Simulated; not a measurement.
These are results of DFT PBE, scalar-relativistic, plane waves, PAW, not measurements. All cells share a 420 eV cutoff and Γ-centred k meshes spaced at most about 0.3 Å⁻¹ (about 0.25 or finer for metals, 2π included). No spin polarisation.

The zero of energy is the elements' standard structures at the same level (N₂ as a molecule); no fitted shifts are applied.

All energies are static (0 K, no zero-point motion). The comparison covers the computed candidates alone.

A search for Rb₃Sc₂N₃ gave 5 distinct relaxed structures. Coordination counts N atoms around Rb and Sc (those within 1.25 times the shortest such distance or 1.15 times the sum of covalent radii, 1.27 where that leaves under three; a plus sign parts nearer from farther groups; the shortest distance is added where it exceeds 1.18 times the sum of covalent radii; a slash parts the counts of unlike sites). Cells relaxed within their symmetry can be saddle points.

Q: Which structure of Rb₃Sc₂N₃ came out lowest?

A: The one with space group P-1 (No. 2), reached from: random cell. It has a = 4.275 Å, b = 4.275 Å, c = 14.637 Å, α = 90.8°, β = 90.3°, γ = 90.0°, 33.4 Å³/atom, no gap on the mesh. Rb on a site of symmetry 1 has 1 N at 3.06 Å, 4 Sc at 3.70–3.77 Å and 4 N at 3.74–3.82 Å; around Rb on a site of symmetry -1 lie 4 Rb at 4.27–4.28 Å; Sc on its first site is surrounded by 2 N at 2.14 Å, 4 N at 2.28 Å, 4 Sc at 3.02 Å and 4 Rb at 3.72–3.74 Å; N on a site of symmetry 1 is surrounded by 1 N at 1.58 Å and 4 Sc at 2.28 Å; 2 more sites not described. Its energy over the elements is −0.58 eV/atom. It lies below the elements, which doesn't yet make it stable against other compounds or structures. An observed structure of this formula, if there is one, may be missing.

```cif
data_structure
_symmetry_space_group_name_H-M 'P-1'
_symmetry_Int_Tables_number 2
_cell_length_a 4.2750
_cell_length_b 4.2752
_cell_length_c 14.6373
_cell_angle_alpha 90.843
_cell_angle_beta 90.288
_cell_angle_gamma 90.017
_cell_volume 267.48
loop_
_atom_site_label
_atom_site_type_symbol
_atom_site_symmetry_multiplicity
_atom_site_Wyckoff_symbol
_atom_site_fract_x
_atom_site_fract_y
_atom_site_fract_z
_atom_site_occupancy
Rb1 Rb 2 i 0.49957 0.99716 0.70912 1
Rb2 Rb 1 c 0.00000 0.50000 0.00000 1
Sc1 Sc 1 b 0.00000 0.00000 0.50000 1
Sc2 Sc 1 h 0.50000 0.50000 0.50000 1
N1 N 2 i 0.99897 0.49695 0.44606 1
N2 N 1 f 0.50000 0.00000 0.50000 1
```

Q: How much higher is the R-3m structure with 30.0 Å³/atom and coordination Rb 6 from 3.6 Å/6 from 3.7 Å, Sc 3 (reached from: K3Ag3As2 type (R-3m))?

A: 0.36 eV/atom. It has no gap on its mesh.

Q: How much higher is the P-62m structure with 25.2 Å³/atom and coordination Rb 2+4, Sc 3 (reached from: Ti3In3Rh2 type (P-62m))?

A: 0.36 eV/atom. Its gap on the mesh is 0.05 eV.

Some types were kept out of the candidates beforehand, so the set may lack a known form.
